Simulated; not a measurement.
Input

```yaml
crystal:
  lattice:
    - [5.0392626881, 0.0, 0.0]
    - [-2.519631344, 4.3641295042, 0.0]
    - [0.0, 0.0, 8.3045220083]
  atoms:
    - { symbol: Rb, position: [0.3333333333, 0.6666666667, 0.25] }
    - { symbol: Rb, position: [0.6666666667, 0.3333333333, 0.75] }
hamiltonian:
  xc: pbe
  pseudopotentials:
    kind: paw_fr
    paw:
      Rb: "pseudopotentials/Rb.paw"
basis:
  ecutwfc: 420
  fft_grid_basis: typed
kpoints:
  mp_grid: { grid: [7, 7, 4], shift: [0, 0, 0] }
magnetization:
  noncollinear: true
  spin_orbit: true
scf:
  occupations: { method: fermi_dirac, width: 0.1 }
```

Output

```
Engine: dft, x86_64-unknown-linux-gnu
Pseudopotentials: kind: paw_fr
Pseudopotential: Rb, paw_fr, valence charge 9, recommended cutoff 420 eV (normal) 
Functional definition: PBE
  parameter kappa = 0.804
  parameter beta = 0.06672455060314922
  exchange = pbe_x(kappa = kappa, mu = beta*pi^2/3)
  correlation = pbe_c(beta = beta)
non-collinear run that drives no moment, with spin-orbit: no starting moment large enough to seed its density (crystal.atoms[].spin), no starting occupations that ask for one, no magnetisation constraint and no magnetic field, so the semilocal B_xc is pinned to zero
Crystal: 2 atoms, lattice volume = 182.633 Å³
Basis set: ecut = 420 eV, 3597 PW (Γ)
Bands: 26, of which v1, the nominal top of the filled ones, is band 18 counted from 1 (17 counted from 0)
Symmetry: 24 space group operations + 24 with time reversal
Magnetic group: BNS 194.264 (UNI 1494), of the structure as read, at distance tolerance 5.7e-5 Å
k-points: 24 of 196
Projection manifold: j_resolved (fully-relativistic pseudo-atomic orbitals)
Non-local potential: Rb, projectors of the file, l = 0: 3, l = 1: 4, l = 2: 4
PAW form: soft (Blöchl's): semilocal exchange-correlation on the pseudo side does not see the compensation charge
PAW one-centre angular grid: Rb, 110 points (default); XC on 64 Gauss nodes
Initial density: superposition of atomic densities (chi_scale 0.1, normalization cell)
Initial wavefunctions: pseudopotential atomic-orbital guess
Functional: x = pbe(κ = 0.804, μ = 0.2195149727645171), c = pbe(β = 0.06672455060314922)
SCF iter   1: F=—  HF=-6535.765068 eV  |F-HF|=—  |Δ(HF+E_count)|=         —  Δρ=2.60e-3  dr2=3.76e-2  dr2_m=0.00e0 (ungated)  ethr=3.10e-3  |M|=0.00e0 ∫|m|=0.00e0 μB  |m|>n=0.0e0 m-floor=0.0e0 τ_xc=0.0e0  β_m=0.30  ⟨swp⟩=10.8  Hψ=1971  notcnv=0  defer=2
spin=Noncollinear: Kerker preconditioning applied to the charge; magnetization (m_x, m_y, m_z) channels mix plain (no charge-response kernel on spin).
SCF iter   2: F=—  HF=-6535.763117 eV  |F-HF|=—  |Δ(HF+E_count)|=   1.95e-3  Δρ=1.99e-3  dr2=2.43e-2  dr2_m=0.00e0 (ungated)  ethr=2.09e-4  |M|=0.00e0 ∫|m|=0.00e0 μB  |m|>n=0.0e0 m-floor=0.0e0 τ_xc=0.0e0  β_m=0.61  ⟨swp⟩=1.3  Hψ=415  notcnv=0
SCF iter   3: F=—  HF=-6535.758978 eV  |F-HF|=—  |Δ(HF+E_count)|=   4.14e-3  Δρ=8.65e-4  dr2=2.54e-3  dr2_m=0.00e0 (ungated)  ethr=1.35e-4  |M|=0.00e0 ∫|m|=0.00e0 μB  |m|>n=0.0e0 m-floor=0.0e0 τ_xc=0.0e0  β_m=0.82  ⟨swp⟩=2.0  Hψ=456  notcnv=0
SCF iter   4: F=—  HF=-6535.759421 eV  |F-HF|=—  |Δ(HF+E_count)|=   4.43e-4  Δρ=4.17e-4  dr2=1.78e-4  dr2_m=0.00e0 (ungated)  ethr=1.41e-5  |M|=0.00e0 ∫|m|=0.00e0 μB  |m|>n=0.0e0 m-floor=0.0e0 τ_xc=0.0e0  β_m=0.76  ⟨swp⟩=2.7  Hψ=546  notcnv=0
SCF iter   5: F=—  HF=-6535.759385 eV  |F-HF|=—  |Δ(HF+E_count)|=   3.64e-5  Δρ=7.59e-5  dr2=1.58e-5  dr2_m=0.00e0 (ungated)  ethr=9.88e-7  |M|=0.00e0 ∫|m|=0.00e0 μB  |m|>n=0.0e0 m-floor=0.0e0 τ_xc=0.0e0  β_m=0.88  ⟨swp⟩=2.4  Hψ=537  notcnv=0
SCF iter   6: F=—  HF=-6535.759359 eV  |F-HF|=—  |Δ(HF+E_count)|=   2.56e-5  Δρ=2.24e-5  dr2=2.46e-6  dr2_m=0.00e0 (ungated)  ethr=8.79e-8  |M|=0.00e0 ∫|m|=0.00e0 μB  |m|>n=0.0e0 m-floor=0.0e0 τ_xc=0.0e0  β_m=0.94  ⟨swp⟩=1.8  Hψ=341  notcnv=0
SCF iter   7: F=—  HF=-6535.759360 eV  |F-HF|=—  |Δ(HF+E_count)|=   1.23e-6  Δρ=5.52e-6  dr2=1.52e-7  dr2_m=0.00e0 (ungated)  ethr=1.37e-8  |M|=0.00e0 ∫|m|=0.00e0 μB  |m|>n=0.0e0 m-floor=0.0e0 τ_xc=0.0e0  β_m=0.97  ⟨swp⟩=2.0  Hψ=365  notcnv=0
SCF iter   8: F=-6535.759360 eV  HF=-6535.759360 eV  |F-HF|=1.16e-8  |Δ(HF+E_count)|=   5.30e-8  Δρ=1.77e-6  dr2=1.30e-8  dr2_m=0.00e0 (ungated)  ethr=5.56e-10  |M|=0.00e0 ∫|m|=0.00e0 μB  |m|>n=0.0e0 m-floor=0.0e0 τ_xc=0.0e0  ⟨swp⟩=2.0  Hψ=625  notcnv=0
SCF 1 converged in 8 iterations: F = -6535.759360 eV  dr2 = 1.30e-8
SCF converged after 8 iterations
Magnetization: |M| = 0.0000 μB,  M = (+0.0000, +0.0000, +0.0000) μB
Absolute magnetization: 0.0000 μB (∫|m|)
  site 0: m = (+0.0000, +0.0000, +0.0000) μB, |m| = 0.0000 μB  (R = 2.08 Å)
  site 1: m = (+0.0000, +0.0000, +0.0000) μB, |m| = 0.0000 μB  (R = 2.08 Å)
Free energy (F): -6535.759360 eV
Harris-Foulkes:  -6535.759360 eV  (|F-HF|=1.16e-8)
Internal energy: -6535.702492 eV  (E = F + TS)
E sigma→0 (E₀):  -6535.730926 eV
Entropy (-TS):   -0.056869 eV (-28.434 meV/atom)
Fermi energy:    1.928316 eV
--- Per-component energies (eV) ---
  E_band       = -238.159550
  E_kinetic    = 381.478959
  E_local      = -1419.142217  (includes V_loc(G=0)·N_el)
  E_nonlocal   = 347.267317
  E_hartree    = 398.281481
  E_xc         = -258.453390
  E_vxc        = -270.249831  (∫ρ·V_xc dr)
  E_paw        = -5237.069398  (= ΣΔE_a)
  E_vpaw       = -74.076067  (= ΣTr[D̂ρ^β])
  E_aug_tail   = -0.000002  (compensation charges beyond the density's cutoff)
  E_ewald      = -748.065241
  E_smearing   = -0.056869  (= −TS)
  E_closure    = -0.000000  (closes the sum)
  Σ components = -6535.759360   (vs F -6535.759360, Δ=0.00e0)
```

Time and hardware: the run behind this (2 atoms in its input) took 17 s on one thread (processor not recorded). The program was a development build.
